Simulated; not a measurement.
These are results of an electronic-structure code, DFT PBE, scalar-relativistic, plane waves, PAW, not measurements. All cells share a 420 eV cutoff and Γ-centred k meshes spaced at most about 0.3 Å⁻¹ (about 0.25 or finer for metals, 2π included). Spin is collinear in cells that carry moments; the others ran without spin or lost their moments.

Temperature and zero-point effects are left out.

Two forms of CoW5 were relaxed alike.

A. (no moments)

```
Co W
1.0
     2.68355    0.00000    0.00000
     0.00000    2.68355    0.00000
     0.00000    0.00000   12.80153
Co W
1 5
Direct
  0.50000 0.50000 0.50000
  0.00000 0.00000 0.64179
  0.50000 0.50000 0.81990
  0.00000 0.00000 0.00000
  0.50000 0.50000 0.18010
  0.00000 0.00000 0.35821
```

B. (parallel moments up to 1.2 μB)

```
Co W
1.0
     3.17626    0.00000    0.00000
     0.00000    3.17626    0.00000
     0.00000    0.00000    9.11503
Co W
1 5
Direct
  0.00000 0.00000 0.00000
  0.50000 0.50000 0.15540
  0.50000 0.50000 0.84461
  0.00000 0.00000 0.32468
  0.50000 0.50000 0.50000
  0.00000 0.00000 0.67532
```

Task: Which would you expect to be lower, and how large is the difference?

Result: B is lower, by 106 meV/atom. A has Co and W ordered on fcc sites, space group P4/mmm (No. 123), 15.4 Å³/atom and no gap on its mesh; B has Co and W ordered on bcc sites, space group P4/mmm (No. 123), 15.3 Å³/atom and no gap. Counting all near atoms (those within 1.25 times the shortest distance at each site; a plus sign parts nearer from farther groups; a slash parts the counts of unlike sites), A has Co 12, W 4+8/8+4 and B has Co 8+6, W 14/8+6/9+5. Their magnetic states differ too, which can make part of the margin. Even the lower one lies +0.13 eV/atom against the reference forms of the elements (uncorrected), so neither is stable at this level. In A, Co has 8 W at 2.63 Å and 4 Co at 2.68 Å; around W on a site of symmetry 4mm lie 4 Co at 2.63 Å, 4 W at 2.68 Å and 4 W at 2.97 Å; W on a second site of symmetry 4mm has 4 W at 2.68 Å and 8 W at 2.97–2.99 Å; 1 more site not described. In B, Co is surrounded by 8 W at 2.66 Å, 2 W at 2.96 Å and 4 Co at 3.18 Å; around W on a site of symmetry 4mm lie 4 Co at 2.66 Å, 5 W at 2.72–2.83 Å and 5 W at 3.14–3.18 Å; around W on a second site of symmetry 4mm lie 8 W at 2.72–2.76 Å, 1 Co at 2.96 Å and 5 W at 3.18–3.20 Å; 1 more site not described. Both come from invented guesses.

These runs have no spin–orbit coupling, which can matter for W. The magnetic state reached may not be the lowest. Cells relaxed within their symmetry can be saddle points. Some structure types and database cells were kept out of the candidates from the start, so a known form may be missing.
